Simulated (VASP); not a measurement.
# Cu2S in VASP: how settings move the PBE relaxation

The PBE relaxation of antifluorite Cu2S is repeated with altered inputs. Which of them can be trusted? This is a trial cell built on a prototype, not taken from a measured structure, and it needn't be the compound's ground state.

Code: VASP 6.6.1. PAW datasets, plane waves. The structure was generated, not taken from experiment, and needn't be the ground state; spin polarisation is off.

### 1 Starting point

It is cubic, Fm-3m (No. 225); conventional cell a = 5.545 Å, 14.21 Å³ an atom. Around S lie 8 Cu at 2.40 Å; around Cu lie 4 S at 2.40 Å.

As a file:

```xyz
3
Lattice="0.0000 2.7726 2.7726 2.7726 0.0000 2.7726 2.7726 2.7726 0.0000" Properties=species:S:1:pos:R:3 pbc="T T T"
S     0.0000    0.0000    0.0000
Cu    1.3863    1.3863    1.3863
Cu    4.1589    4.1589    4.1589
```

### 2 Baseline

The input, INCAR:

```
ENCUT = 600.000000
SIGMA = 0.020000
EDIFF = 1.00e-07
EDIFFG = -5.00e-03
GGA = PE
PREC = Accurate
IBRION = 2
ISIF = 3
ISMEAR = -1
NBANDS = 21
NELM = 120
NSW = 40
LASPH = .TRUE.
LCHARG = .FALSE.
LWAVE = .FALSE.
LREAL = .FALSE.
```

The input, KPOINTS:

```
KPOINTS created by Atomic Simulation Environment
0
Gamma
8 8 8
0 0 0
```

The input, POSCAR:

```
S  Cu
 1.0000000000000000
     0.0000000000000000    2.7726115071000001    2.7726115071000001
     2.7726115071000001    0.0000000000000000    2.7726115071000001
     2.7726115071000001    2.7726115071000001    0.0000000000000000
 S   Cu
   1   2
Cartesian
  0.0000000000000000  0.0000000000000000  0.0000000000000000
  1.3863057535500001  1.3863057535500001  1.3863057535500001
  4.1589172606500000  4.1589172606500000  4.1589172606500000
```

Potentials: the recommended PBE PAW datasets, 28 valence electrons.

Started as:

```console
mpirun -np 1 vasp_std
```

The closing lines of the self-consistent loop in OSZICAR:

```text
DAV:   8    -0.117389120409E+02    0.12721E-05   -0.76139E-07  1958   0.116E-02    0.305E-03
DAV:   9    -0.117389116097E+02    0.43119E-06   -0.10777E-06  1973   0.223E-02    0.125E-03
DAV:  10    -0.117389116433E+02   -0.33671E-07   -0.13061E-07   816   0.316E-03
   3 F= -.11738912E+02 E0= -.11738834E+02  d E =-.522416E-02
```

Wall time 63 s (1 MPI rank of Intel Xeon Platinum 8488C, shared host); peak memory 0.19 GiB.

It gives: energy (σ→0) -11.7388 eV, final volume 14.493 Å³/atom.

### 3 Altered input 1

Changes to INCAR since step 2:

```diff
@@ -10,3 +10,2 @@
 NBANDS = 21
-NELM = 120
 NSW = 40
@@ -16 +15,3 @@
 LREAL = .FALSE.
+ADDGRID = .TRUE.
+NELM = 54
```

KPOINTS is that of step 2.

POSCAR is that of step 2.

Started as:

```console
mpirun -np 1 vasp_std
```

Printed to the terminal (iteration lines stand in OSZICAR):

```text
POSCAR found type information on POSCAR S Cu
 POSCAR found :  2 types and       3 ions
 LDA part: xc-table for (Slater+PW92), standard interpolation
 POSCAR, INCAR and KPOINTS ok, starting setup
 FFT: planning ... GRIDC
 FFT: planning ... GRID_SOFT
 FFT: planning ... GRID
 WAVECAR not read
 entering main loop
 curvature:   0.00 expect dE= 0.000E+00 dE for cont linesearch  0.000E+00
 search vector abs. value=  0.137E-01
 bond charge predicted
 trial-energy change:   -0.004776  1 .order   -0.004917   -0.013725    0.003891
 bond charge predicted
 curvature:  -0.39 expect dE=-0.347E-06 dE for cont linesearch -0.347E-06
 trial: gam=-0.00799 g(F)=  0.375E-46 g(S)=  0.891E-06 ort = 0.111E-03 (trialstep = 0.954E+00)
 search vector abs. value=  0.158E-09
 reached required accuracy - stopping structural energy minimisation
```

OSZICAR:

```text
N       E                     dE             d eps       ncg     rms          rms(c)
DAV:   1     0.197599667507E+03    0.19760E+03   -0.14069E+04  1226   0.219E+03
DAV:   2     0.387298338555E+01   -0.19373E+03   -0.18478E+03  1223   0.347E+02
DAV:   3    -0.124741478284E+02   -0.16347E+02   -0.15575E+02  1536   0.117E+02
DAV:   4    -0.130361295613E+02   -0.56198E+00   -0.55973E+00  1614   0.203E+01
DAV:   5    -0.130509609244E+02   -0.14831E-01   -0.14826E-01  1607   0.295E+00    0.134E+01
DAV:   6    -0.126474197170E+02    0.40354E+00   -0.15364E+01  1426   0.953E+01    0.790E+00
DAV:   7    -0.117441345212E+02    0.90329E+00   -0.40638E+00  1485   0.547E+01    0.333E+00
DAV:   8    -0.117450318431E+02   -0.89732E-03   -0.17055E-01  1941   0.685E+00    0.137E+00
DAV:   9    -0.117334526491E+02    0.11579E-01   -0.42210E-02  1614   0.512E+00    0.101E-01
DAV:  10    -0.117337123677E+02   -0.25972E-03   -0.24414E-03  1942   0.815E-01    0.109E-01
DAV:  11    -0.117337060503E+02    0.63174E-05   -0.29423E-04  1835   0.366E-01    0.157E-02
DAV:  12    -0.117337073595E+02   -0.13091E-05   -0.24175E-05  1747   0.105E-01    0.730E-03
DAV:  13    -0.117337077229E+02   -0.36346E-06   -0.17727E-06  1928   0.290E-02    0.240E-03
DAV:  14    -0.117337075227E+02    0.20025E-06   -0.55304E-07  1638   0.198E-02    0.362E-03
DAV:  15    -0.117337075933E+02   -0.70657E-07   -0.53581E-08   924   0.665E-03
   1 F= -.11733708E+02 E0= -.11733631E+02  d E =-.117337E+02
       N       E                     dE             d eps       ncg     rms          rms(c)
DAV:   1    -0.120547807153E+02   -0.32107E+00   -0.47949E+00  1398   0.476E+01    0.456E+00
DAV:   2    -0.118407941891E+02    0.21399E+00   -0.23286E+00  1388   0.401E+01    0.168E+00
DAV:   3    -0.117494276674E+02    0.91367E-01   -0.43082E-01  1398   0.172E+01    0.830E-01
DAV:   4    -0.117398191381E+02    0.96085E-02   -0.21295E-02  1919   0.232E+00    0.318E-01
DAV:   5    -0.117388500354E+02    0.96910E-03   -0.23537E-03  1895   0.584E-01    0.150E-01
DAV:   6    -0.117384873863E+02    0.36265E-03   -0.12707E-03  1852   0.462E-01    0.537E-02
DAV:   7    -0.117384865747E+02    0.81157E-06   -0.54817E-05  1722   0.959E-02    0.517E-02
DAV:   8    -0.117384871398E+02   -0.56506E-06   -0.21909E-05  1709   0.118E-01    0.110E-02
DAV:   9    -0.117384830100E+02    0.41297E-05   -0.58790E-06  1948   0.591E-02    0.447E-03
DAV:  10    -0.117384831684E+02   -0.15831E-06   -0.13301E-06  1409   0.660E-03    0.958E-04
DAV:  11    -0.117384831972E+02   -0.28811E-07   -0.14539E-08   789   0.239E-03
   2 F= -.11738483E+02 E0= -.11738406E+02  d E =-.477560E-02
       N       E                     dE             d eps       ncg     rms          rms(c)
DAV:   1    -0.117562926721E+02   -0.17810E-01   -0.24837E-01  1413   0.105E+01    0.111E+00
DAV:   2    -0.117463116436E+02    0.99810E-02   -0.15054E-01  1393   0.970E+00    0.466E-01
DAV:   3    -0.117393926381E+02    0.69190E-02   -0.28572E-02  1398   0.461E+00    0.169E-01
DAV:   4    -0.117390090358E+02    0.38360E-03   -0.98911E-04  1647   0.259E-01    0.824E-02
DAV:   5    -0.117389538593E+02    0.55177E-04   -0.17938E-04  2020   0.358E-01    0.207E-02
DAV:   6    -0.117389332224E+02    0.20637E-04   -0.50075E-05  1922   0.124E-01    0.970E-03
DAV:   7    -0.117389320349E+02    0.11876E-05   -0.38649E-06  1783   0.143E-02    0.936E-03
DAV:   8    -0.117389307402E+02    0.12947E-05   -0.78318E-07  1950   0.118E-02    0.309E-03
DAV:   9    -0.117389303086E+02    0.43159E-06   -0.10927E-06  1965   0.224E-02    0.132E-03
DAV:  10    -0.117389303445E+02   -0.35937E-07   -0.13048E-07   824   0.316E-03
   3 F= -.11738930E+02 E0= -.11738853E+02  d E =-.522275E-02
```

From OUTCAR:

```text
k-points           NKPTS =     29   k-points in BZ     NKDIM =     29   number of bands    NBANDS=     21

   NELECT =      28.0000    total number of electrons

   dimension x,y,z NGX =    32 NGY =   32 NGZ =   32
   dimension x,y,z NGXF=    64 NGYF=   64 NGZF=   64

  energy-cutoff  :      600.00
  volume of cell :       43.48
      direct lattice vectors                 reciprocal lattice vectors
     0.000000000  2.790937846  2.790937846    -0.179151249  0.179151249  0.179151249
     2.790937846  0.000000000  2.790937846     0.179151249 -0.179151249  0.179151249
     2.790937846  2.790937846 -0.000000000     0.179151249  0.179151249 -0.179151249

 k-points in reciprocal lattice and weights: KPOINTS created by Atomic Simulation Env
   0.00000000  0.00000000  0.00000000       0.002
   0.12500000  0.00000000  0.00000000       0.016
   0.25000000  0.00000000  0.00000000       0.016
   0.37500000  0.00000000  0.00000000       0.016
   0.50000000  0.00000000  0.00000000       0.008
   0.12500000  0.12500000  0.00000000       0.012
   0.25000000  0.12500000  0.00000000       0.047
   0.37500000  0.12500000  0.00000000       0.047
[... 21 more k-points ...]

 E-fermi :   7.1901

 k-point     1 :       0.0000    0.0000    0.0000
  band No.  band energies     occupation
      1      -8.1299      2.00000
      2       1.5507      2.00000
      3       1.5507      2.00000
      4       1.5507      2.00000
      5       3.5010      2.00000
      6       3.5010      2.00000
      7       4.9222      2.00000
      8       4.9222      2.00000
      9       4.9222      2.00000
     10       5.3735      2.00000
     11       5.3735      2.00000
     12       6.2537      2.00000
     13       7.1760      1.33829
     14       7.1760      1.33829
     15       7.1760      1.33829
     16      10.5596      0.00000
     17      10.5596      0.00000
     18      10.5596      0.00000
     19      15.8862      0.00000
     20      17.0878      0.00000
     21      17.0878      0.00000

 k-point     2 :       0.1250    0.0000    0.0000
  band No.  band energies     occupation
      1      -8.0216      2.00000
      2       1.2394      2.00000
      3       1.5814      2.00000
      4       1.5814      2.00000
      5       3.5532      2.00000
      6       3.5532      2.00000
      7       4.8361      2.00000
      8       4.8690      2.00000
      9       4.8690      2.00000
     10       5.2665      2.00000
     11       5.2665      2.00000
     12       6.0479      2.00000
     13       7.0377      1.99902
     14       7.0377      1.99902
     15       7.3814      0.00014
     16      10.4589      0.00000
     17      10.9394      0.00000
     18      10.9394      0.00000
     19      16.0022      0.00000
     20      16.0022      0.00000
     21      16.5542      0.00000

[... the tables of k-points 3 to 29 left out ...]

  Total        0.0042984      0.0042984      0.0042984     -0.0000000      0.0000000      0.0000000
  in kB        0.1583933      0.1583933      0.1583933     -0.0000000      0.0000000      0.0000000
  external PRESSURE =       0.1583933 kB  Pullay stress =       0.0000000 kB

 POSITION                                       TOTAL-FORCE (eV/Angst)
 -----------------------------------------------------------------------------------
      0.00000      0.00000      0.00000        -0.000000      0.000000     -0.000000
      1.39547      1.39547      1.39547         0.000000      0.000000      0.000000
      4.18641      4.18641      4.18641        -0.000000     -0.000000     -0.000000
 -----------------------------------------------------------------------------------
    total drift:                               -0.000000     -0.000000      0.000000

  FREE ENERGIE OF THE ION-ELECTRON SYSTEM (eV)
  ---------------------------------------------------
  free  energy   TOTEN  =       -11.7389303445 eV

  energy  without entropy=      -11.7387756714  energy(sigma->0) =      -11.73885301
```

CONTCAR

```
S  Cu
   1.00000000000000
     0.0000000000000000    2.7909378460710865    2.7909378460710865
     2.7909378460710865    0.0000000000000000    2.7909378460710865
     2.7909378460710865    2.7909378460710865   -0.0000000000000000
  S               Cu
     1     2
Direct
     0.0000000000000000    0.0000000000000000    0.0000000000000000
     0.2500000000000000    0.2500000000000000    0.2500000000000000
     0.7500000000000000    0.7500000000000000    0.7500000000000000

  0.00000000E+00  0.00000000E+00  0.00000000E+00
  0.00000000E+00  0.00000000E+00  0.00000000E+00
  0.00000000E+00  0.00000000E+00  0.00000000E+00
```

Run time: 78 s. Hardware: 1 MPI rank of Intel Xeon Platinum 8488C, shared host; peak memory 0.3 GiB.

The path of the relaxation:

| step | energy change (meV/atom) | largest force (eV/Å) | pressure (GPa) | volume (Å³/atom) |
| --- | --- | --- | --- | --- |
| 1 | 0.0 | 0.0000 | 2.00 | 14.209 |
| 2 | -1.6 | 0.0000 | -0.55 | 14.578 |
| 3 | -1.7 | 0.0000 | 0.02 | 14.493 |

Changed: ADDGRID = .TRUE., NELM = 54. The run ends normally. Against the reference the energy moves by less than 0.1 meV/atom.

(Continued in part 2 of 2.)
